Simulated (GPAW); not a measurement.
Runs of GPAW 26.7.0 on CuO. Symmetry: Pm-3m, No. 221, cubic system. Conventional cell: a = 2.553 Å, b = 2.553 Å, c = 2.553 Å, α = 90.00°, β = 90.00°, γ = 90.00°. Cu (site symmetry m-3m) has 8 O at 2.21 Å as nearest neighbours. O (site symmetry m-3m) is surrounded by 8 Cu at 2.21 Å. Measurements of this composition are mostly on another form, of space group No. 15.

| level | potentials or basis | eigensolver | gap on the mesh (eV) | pressure (GPa) | relaxed volume (Å³/atom) |
| --- | --- | --- | --- | --- | --- |
| LDA | the program's PAW data sets (release 1.2.1) made for this functional, pw | - | none | 0.0 | 8.40 |
| AM05 | PAW data sets generated in the run's folder for this functional, pw | - | none | 0.0 | (c) |
| revPBE | the program's PAW data sets (release 1.2.1) made for this functional, pw | - | none | 0.3 | (b) |
| PBEsol | PAW data sets generated in the run's folder for this functional, pw | - | none | 0.0 | (a) |
| PBE | GPAW PAW data sets (gpaw-data 1.2.1), pw | - | none | 0.2 | 9.19 |
| PW91 | PAW data sets generated in the run's folder for this functional, pw | - | none | 0.2 | 9.16 |
| TPSS | GPAW PAW data sets (gpaw-data 1.2.1), pw | davidson | none | 0.1 | 8.86 |
| RPBE | the program's PAW data sets (release 1.2.1) made for this functional, pw | - | none | 0.0 | 9.54 |
| BLYP | PAW data sets generated in the run's folder for this functional, pw | davidson | none | 0.0 | 9.61 |

Alike in all rows: task relaxation of cell and atoms; no spin polarisation; cell relaxed; k mesh 10 × 10 × 10; cutoff (eV) 800; smearing fermi-dirac 0.05 eV.

Problem. Estimate the missing entries.

Solution. (a) 8.75; (b) 9.42; (c) 8.74.

Caveats: with this Cu data set, volumes or pressures lay over 1.5 % or 2 GPa off other programs in two to four cells of ten; the real-space grid changes only in steps as the cell moves; an odd number of electrons without spin polarisation forces a metal; a magnetic or distorted state may lie lower; the run has no spin polarisation; semilocal functionals often make such compounds metallic where correlation or magnetic order opens a gap, which also shifts bond lengths; the PAW data sets were made with another functional, which shifts forces and pressure a little (some runs).

A gap of «none» marks a metal or a gap under the smearing width.

Run times: 9 timed runs behind this (inputs of 2 atoms) needed 54 s to 6.5 min of wall time each (median 83 s), on one thread of Arm Neoverse V1. Among them: LDA cell relaxation, 54 s; AM05 cell relaxation, 80 s; PBE cell relaxation, 82 s; PW91 cell relaxation, 86 s; BLYP cell relaxation, 88 s; TPSS cell relaxation, 6.5 min. Each time covers all that its run computed. The hosts were shared, so the times are rough.
